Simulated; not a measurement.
TaAl₂O₅: from a guess to a relaxed structure

Level of theory: DFT PBE, scalar-relativistic, plane waves, PAW. Cutoff 420 eV, Gaussian smearing, Γ-centred meshes. Cell and atoms relax first on a coarse mesh, the cell is then made exact in the group found at 0.06 to 0.08 Å, and last on a converged mesh; the steps can't lower the symmetry of their start. No spin polarisation.

The guess for TaAl₂O₅ was proposed by analogy with related compounds (C2/m, No. 12). Its size is a guess.

```cif
data_structure
_symmetry_space_group_name_H-M 'C2/m'
_symmetry_Int_Tables_number 12
_cell_length_a 9.8000
_cell_length_b 3.8200
_cell_length_c 9.5000
_cell_angle_alpha 90.000
_cell_angle_beta 91.500
_cell_angle_gamma 90.000
_cell_volume 355.52
loop_
_atom_site_label
_atom_site_type_symbol
_atom_site_symmetry_multiplicity
_atom_site_Wyckoff_symbol
_atom_site_fract_x
_atom_site_fract_y
_atom_site_fract_z
_atom_site_occupancy
Ta1 Ta 4 i 0.55420 0.50000 0.36590 1
Al1 Al 4 i 0.62790 0.50000 0.04410 1
Al2 Al 4 i 0.72140 0.50000 0.73380 1
O1 O 4 i 0.67640 0.00000 0.06040 1
O2 O 4 i 0.58820 0.00000 0.34570 1
O3 O 4 i 0.63380 0.50000 0.55940 1
O4 O 4 i 0.75840 0.00000 0.75540 1
O5 O 4 i 0.95340 0.00000 0.16180 1
```

Formation energies are uncorrected and refer to the elements' standard structures at the same level (O₂ as a molecule).

Q: Describe the relaxed structure.

A: The symmetry stays C2/m (No. 12). The volume per atom grows by 0.8 %, from 11.1 to 11.2 Å³. The shortest distance goes from 1.85 Å (Al–O) to 1.77 Å (Al–O). Conventional cell: a = 10.655 Å, b = 3.824 Å, c = 8.865 Å, β = 97.3°. Around Ta lie 6 O at 1.98–2.23 Å, 1 Ta at 2.72 Å and 4 Al at 3.02–3.26 Å; around Al on its first site lie 6 O at 1.83–2.06 Å, 6 Al at 2.87–3.14 Å and 1 Ta at 3.19 Å; around Al on its second site lie 5 O at 1.77–1.93 Å, 2 Al at 2.87 Å, 1 O at 2.93 Å and 2 Ta at 3.02 Å; O on its first site has 1 Al at 1.83 Å and 3 Al at 1.99–2.05 Å; O on its second site has 1 Al at 1.85 Å and 2 Ta at 1.98 Å; 3 more sites not described.

Space group C2/m (No. 12). a = 10.655 Å, b = 3.824 Å, c = 8.865 Å, α = 90.00°, β = 97.34°, γ = 90.00°
```csv
atom,site,symmetry,x,y,z
Ta,4i,m,0.5416,0.5000,0.3611
Al,4i,m,0.6410,0.5000,0.0365
Al,4i,m,0.7636,0.5000,0.7354
O,4i,m,0.6934,0.0000,0.0576
O,4i,m,0.5887,0.0000,0.3545
O,4i,m,0.6348,0.5000,0.5882
O,4i,m,0.7835,0.0000,0.7529
O,4i,m,0.9755,0.0000,0.1344
```

Q: Give its energy and gap.

A: The formation energy is −2.739 eV/atom. The gap on the 10×10×4 mesh of the 16-atom cell is 0.36 eV.

Whether it is stable depends on the other phases of the system, which aren't compared here.

The last run used Gaussian smearing of 0.02 eV. These runs have no spin–orbit coupling, which can matter for Ta. Kohn–Sham gaps at this level usually fall short of measured ones. Small gaps are read on the mesh alone, and bands can cross between its points. A later test with randomly moved atoms came back to the same energy, though modes that don't fit the test's cell weren't probed.

Of two of the runs behind this (PBE cell relaxation; inputs of 16 atoms), the shorter took 2.3 min of wall time and the longer 13 min, on one thread of Intel Xeon Platinum 8259CL (Skylake/Cascade Lake). Launch command: `dft run input.yaml --threads 1 --pin off --max-ram 2560MiB --backend cpu --events-out ev --progress --plain --runs-dir out`. The hosts were shared, so the times are rough. The program was a development build.
